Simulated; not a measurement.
The calculation used DFT PBE, scalar-relativistic, plane waves, PAW. All cells share a 420 eV cutoff and Γ-centred k meshes spaced at most about 0.3 Å⁻¹ (about 0.25 or finer for metals, 2π included). No spin polarisation.

All energies are static (0 K, no zero-point motion).

**Question.** Which of these relaxed structures of RbAl2 is the lowest in energy?
A.

```
CELL_PARAMETERS angstrom
-1.86684 1.86684 6.64864
1.86684 -1.86684 6.64864
1.86684 1.86684 -6.64864
ATOMIC_POSITIONS crystal
Rb 0.00000 0.00000 0.00000
Al 0.27992 0.27992 0.00000
Al 0.72008 0.72008 0.00000
```

B.

```
CELL_PARAMETERS angstrom
3.39322 0.00000 0.00000
-1.69661 2.93862 0.00000
0.00000 0.00000 8.29300
ATOMIC_POSITIONS crystal
Rb 0.00000 0.00000 0.00000
Al 0.33333 0.66667 0.62340
Al 0.66667 0.33333 0.37660
```

C.

```
CELL_PARAMETERS angstrom
0.00000 4.32115 4.32115
4.32115 0.00000 4.32115
4.32115 4.32115 0.00000
ATOMIC_POSITIONS crystal
Rb 0.50000 0.50000 0.50000
Rb 0.75000 0.75000 0.75000
Al 0.12500 0.12500 0.12500
Al 0.62500 0.12500 0.12500
Al 0.12500 0.12500 0.62500
Al 0.12500 0.62500 0.12500
```

D.

```
CELL_PARAMETERS angstrom
3.32017 0.00000 0.00000
-1.66009 2.87535 0.00000
0.00000 0.00000 16.61573
ATOMIC_POSITIONS crystal
Rb 0.33333 0.66667 0.25000
Rb 0.66667 0.33333 0.75000
Al 0.33333 0.66667 0.56349
Al 0.66667 0.33333 0.06349
Al 0.33333 0.66667 0.93651
Al 0.66667 0.33333 0.43651
```

**Answer.** C. The next of these, A, lies 19 meV/atom higher. Forms: C cubic Laves (C15) type, Fd-3m; A MoSi2 (C11b) type, I4/mmm; D P6_3/mmc; B P-3m1. Counting all near atoms (those within 1.25 times the shortest distance at each site; a plus sign parts nearer from farther groups): C has Rb 16, Al 6+6; A has Rb 14, Al 4; D has Rb 12, Al 3+6; B has Rb 12, Al 3+6. All come from invented guesses. The lowest form computed isn't among them: it has the AlB2 type, space group P6/mmm (No. 191), 35.4 Å³/atom and lies 44 meV/atom below the best shown. Even the lowest of the cells shown lies +0.31 eV/atom against the elements.

For metals, differences of a few meV/atom aren't resolved. Cells relaxed within their symmetry can be saddle points. Some structure types and database cells were kept out of the candidates from the start, so a known form may be missing.
